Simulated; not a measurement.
Predict the output of the script below (the Python package of the program (0.2.0)).

The script, `tih.py`:
```python
# -*- coding: utf-8 -*-
from dataclasses import dataclass
import warnings

import dft
import numpy as np
import spglib


@dataclass(frozen=True)
class Settings:
    xc: str = "LDA"
    ecut: int = 550
    kspacing: float = 0.15
    filling: str = "fermi_dirac"
    sigma: float = 0.05


opts = Settings()


def cuau(A, B, a):
    return (
        dft.Lattice.from_parameters(a, a, 1.35 * a, alpha=90, beta=90, gamma=90)
        .space_group(123)
        .atom(A, (0, 0, 0))
        .atom(B, (0.5, 0.5, 0.5))
    )


def cscl(a_site, b_site, a):
    return (
        dft.Lattice.cubic(a)
        .space_group(221)
        .atom(a_site, (0, 0, 0))
        .atom(b_site, (0.5, 0.5, 0.5))
    )


def nias(A, B, a):
    return (
        dft.Lattice.from_parameters(a, a, 1.6 * a, alpha=90, beta=90, gamma=120)
        .space_group(194)
        .atom(A, (0, 0, 0))
        .atom(B, (1 / 3, 2 / 3, 0.25))
    )


def rocksalt(A, B, a):
    return (
        dft.Lattice.fcc(a)
        .space_group(225)
        .atom(A, (0, 0, 0))
        .atom(B, (0.5, 0.5, 0.5))
        .primitive()
    )


def solve(name, crystal):
    calc = (
        crystal.calculation()
        .functional(opts.xc)
        .basis(opts.ecut)
        .kpoints(spacing=opts.kspacing)
        .occupations(opts.filling, width=opts.sigma)
        .stress()
        .band_table()
    )
    calc = calc.relax(force_tolerance=0.02, max_steps=30, cell=True)
    return calc.run(threads=1)

def relaxed_twice(name, crystal):
    # the second pass draws mesh and plane waves anew for the relaxed cell
    first = solve(name, crystal)
    again = dft.Crystal(lattice=dft.Lattice.of(first.lattice.cell_ang))
    for site in first.report["lattice"]["sites"]:
        again = again.atom(site["symbol"], site["position_frac"])
    return solve(name, again)


def pressure_gpa(outcome):
    return float(np.trace(outcome.report["stress_gpa"]) / 3)


def space_group(outcome):
    sites = outcome.report["lattice"]["sites"]
    kinds = sorted({site["symbol"] for site in sites})
    cell = (outcome.lattice.cell_ang, [site["position_frac"] for site in sites], [kinds.index(site["symbol"]) for site in sites])
    return spglib.get_spacegroup(cell, symprec=0.01)

warnings.simplefilter("ignore", dft.DeckWarning)

phases = {}
phases["CuAu"] = cuau("Ti", "H", 2.38)
phases["CsCl"] = cscl("Ti", "H", 2.57)
phases["NiAs"] = nias("Ti", "H", 2.96)
phases["rocksalt"] = rocksalt("Ti", "H", 4.18)

done = {}
for name, crystal in phases.items():
    try:
        done[name] = relaxed_twice(name, crystal)
    except dft.NonConvergedError as error:
        print(name, "did not converge:", str(error)[:120])

energy = {name: o.report["energy_sigma0_ev"] for name, o in done.items()}
lowest = min(energy.values())
rows = [(name, len(o.lattice.sites), 1000 * (energy[name] - lowest), pressure_gpa(o), space_group(o)) for name, o in done.items()]
rows.sort(key=lambda row: row[2])
print("     phase       atoms  dE (meV/atom)     P (GPa)  space group")
for row in rows:
    print(f"{str(row[0]):>10}  {row[1]:10d}  {row[2]:13.1f}  {row[3]:10.2f}  {str(row[4]):>11}")
```

```console
$ python tih.py
     phase       atoms  dE (meV/atom)     P (GPa)  space group
      NiAs           4            0.0        0.02  P6_3/mmc (194)
  rocksalt           2      2466126.5       -0.04  Fm-3m (225)
      CuAu           2      2467098.1       -0.00  Pm-3m (221)
      CsCl           2      2467098.1       -0.01  Pm-3m (221)
```

Notes:
- The input holds a mistake (energies of cells with unlike numbers of atoms are compared without dividing by the count), so what it prints is no property of TiH.
- No spin polarisation was allowed.
- Pressure is positive in compression.
- The cells are built on prototypes, so most aren't the phase found in nature. Rows bear the name of their start, and a relaxation keeps or raises the symmetry. Differences under 10 to 15 meV an atom lie within the error of mesh and functional.
- Finished in 4.1 min on 1 thread of Arm Neoverse V1, with other jobs on the host, peak memory 0.56 GiB.
